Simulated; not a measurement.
**Relaxing an invented InCoC₆N₆ structure**

Computed with DFT PBE, scalar-relativistic, plane waves, PAW. Cutoff 420 eV, Gaussian smearing, Γ-centred meshes. Cell and atoms relax first on a coarse mesh and then on a converged one. In between, the cell is made exact in the group found at 0.06 Å. The steps can't lower the symmetry of their start. Collinear spin, starting moments Co 3.0 μB; they died out on the coarse mesh, so the last step has no spin.

A trial structure of InCoC₆N₆ was built thus: cyanide-bridged rock-salt net of two metals, 0 guest cations a cell (Fm-3m, No. 225). Lengths were set from tabulated atomic sizes, so they are only a guess.

```
In Co C N
1.0
     0.00000    5.17850    5.17850
     5.17850    0.00000    5.17850
     5.17850    5.17850    0.00000
In Co C N
1 1 6 6
Direct
  0.00000 0.00000 0.00000
  0.50000 0.50000 0.50000
  0.80680 0.19320 0.19320
  0.19320 0.80680 0.19320
  0.19320 0.19320 0.80680
  0.19320 0.80680 0.80680
  0.80680 0.19320 0.80680
  0.80680 0.80680 0.19320
  0.69383 0.30617 0.30617
  0.30617 0.69383 0.30617
  0.30617 0.30617 0.69383
  0.30617 0.69383 0.69383
  0.69383 0.30617 0.69383
  0.69383 0.69383 0.30617
```

Formation energies are uncorrected and refer to the elements' standard structures at the same level (N₂ as a molecule).

Question: Where does the relaxation end?

Answer: The symmetry stays Fm-3m (No. 225). The volume per atom grows by 11.0 %, from 19.8 to 22.0 Å³. The shortest distance goes from 1.17 Å (C–N) to 1.16 Å (C–N). The energy falls by about 0.35 eV/atom (the start's value is from the coarse mesh). Conventional cell: a = 10.724 Å. In has 6 C at 2.32 Å; Co has 6 N at 1.88 Å; C has 1 N at 1.16 Å and 1 In at 2.32 Å; N has 1 C at 1.16 Å and 1 Co at 1.88 Å.

```cif
data_structure
_symmetry_space_group_name_H-M 'Fm-3m'
_symmetry_Int_Tables_number 225
_cell_length_a 10.7235
_cell_length_b 10.7235
_cell_length_c 10.7235
_cell_angle_alpha 90.000
_cell_angle_beta 90.000
_cell_angle_gamma 90.000
_cell_volume 1233.13
loop_
_atom_site_label
_atom_site_type_symbol
_atom_site_symmetry_multiplicity
_atom_site_Wyckoff_symbol
_atom_site_fract_x
_atom_site_fract_y
_atom_site_fract_z
_atom_site_occupancy
In1 In 4 a 0.00000 0.00000 0.00000 1
Co1 Co 4 b 0.50000 0.00000 0.00000 1
C1 C 24 e 0.21673 0.00000 0.00000 1
N1 N 24 e 0.32511 0.00000 0.00000 1
```

Question: Give its energy and gap.

Answer: The energy over the elements is +0.485 eV/atom and the gap on the 4×4×4 mesh of the 14-atom cell is 2.68 eV.

A positive value: parting into the elements would lower its energy.

The last run used Gaussian smearing of 0.02 eV. Kohn–Sham gaps at this level usually fall short of measured ones. The reference form of C is held partly by dispersion forces, which this level lacks. Trial moments died out on the coarse mesh, so the last step has no spin; another magnetic start might hold. Symmetry constrained the relaxation, so the result can be a saddle point. In all, the 3 runs took 4 min on 1 thread of Intel(R) Xeon(R) Platinum 8259CL CPU @ 2.50GHz (Skylake/Cascade Lake), with other jobs on the host.
